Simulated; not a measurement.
**Structures of Te₃Rh: which is lowest?**

Plane-wave DFT with scalar-relativistic PAW potentials, cutoff 420 eV, Γ-centred meshes chosen by cell and gap, Gaussian smearing with energies taken to zero width. Every cell was relaxed (cell and atoms) in a run of its own, within the symmetry of its start. Functional: PBE.

Relaxed structures (starts from databases or built by putting these elements on another compound's sites):
A. P6_3/mmc, 8 atoms in the computed cell, a = 5.082 Å, c = 9.028 Å; sites (symmetry × multiplicity) Te -6m2 × 2 + 3m. × 4, Rh -6m2 × 2; start: built
B. Pm-3m, 4 atoms in the computed cell, a = 5.287 Å; sites (symmetry × multiplicity) Te 4/mm.m × 3, Rh m-3m × 1; start: built

Q: Rank them by energy. Could pressure change the order?

A:
| structure | group | E − E(lowest) (meV/atom) | V (Å³/atom) | gap on mesh (eV) |
| --- | --- | --- | --- | --- |
| A | P6_3/mmc | 0.0 | 25.24 | 0.00 |
| B | Pm-3m | 115 | 36.95 | 0.00 |

A is lowest, 115 meV/atom under B. The lowest is also the densest of these, so pressure wouldn't bring one of the others in at first order. Other structures may lie lower than all of these, and vibrations aren't counted.

Spin-orbit coupling is left out, which matters for the bands of heavy elements.

Timing: of two timed runs behind this (PBE cell relaxation; inputs of 4 to 8 atoms), the shorter took 44 s of wall time and the longer 3.6 min, on one thread of Intel Xeon 6975P-C (Granite Rapids). Launch command: `dft run input.yaml --threads 1 --pin off --max-ram 2560MiB --backend cpu --events-out ev --progress --plain --runs-dir out`. The hosts were shared with other jobs. The program was a development build.
